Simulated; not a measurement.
## BeTe (zincblende): gap against strain (xy shear, engineering strain (angle))

BeTe built on the zincblende prototype, relaxed with r2SCAN, then strained (xy shear, engineering strain (angle); angles, axes as in the cell below) with the atoms relaxed again within the symmetry that is left. It is cubic, F-43m (No. 216); conventional cell a = 5.657 Å, 22.63 Å³ an atom. Be has 4 Te at 2.45 Å; Te has 4 Be at 2.45 Å. Calculated for a static, non-magnetic cell.

```
Be Te
1.0
     0.00000    2.82862    2.82862
     2.82862    0.00000    2.82862
     2.82862    2.82862    0.00000
Be Te
1 1
Cartesian
  0.0000 0.0000 0.0000
  1.4143 1.4143 1.4143
```

Gaps are the least over each mesh (PBE 8×8×8, r2SCAN 8×8×8, HSE06 6×6×6 when unstrained) and the special points, which keep their unstrained names; stress is the change from the unstrained cell, compression positive.

```tsv
strain (%)	gap, PBE (eV)	gap, r2SCAN (eV)	gap, HSE06 (eV)	edges, HSE06	xy stress, r2SCAN (GPa)	energy rise, r2SCAN (meV/atom)
-1.23	1.965	2.315	2.636	Γ → X	+0.64	0.6
0.0	2.020	2.375	2.695	Γ → X	0.00	0.0
+2.0	1.920	2.266	2.590	Γ → X	-1.05	1.5
+2.05	1.917	2.262	2.586	Γ → X	-1.07	1.6
+3.27	1.832	2.169	2.498	Γ → X	-1.71	4.0
+5.11	1.682	2.004	2.340	Γ → X	-2.69	9.7
+5.8	1.621	1.937	2.276	Γ → X	-3.05	12.5
```

Spin-orbit coupling is left out, which matters wherever the heavy atoms make up the band edges.

The meshes of the hybrids are coarse, so their gaps aren't converged to the digits shown.

Wall times with 2 atoms in the input: PBE single point (7 runs), 1.1 to 10 s each; r2SCAN single point (7 runs), 1.8 to 19 s each; HSE06 single point (7 runs), 22 s to 4.1 min each. They ran on 2 to 4 threads of Arm Neoverse N1 or Arm Neoverse V1 (where recorded). Each time covers all that its run computed. Some hosts were shared with other jobs. The program was a development build.
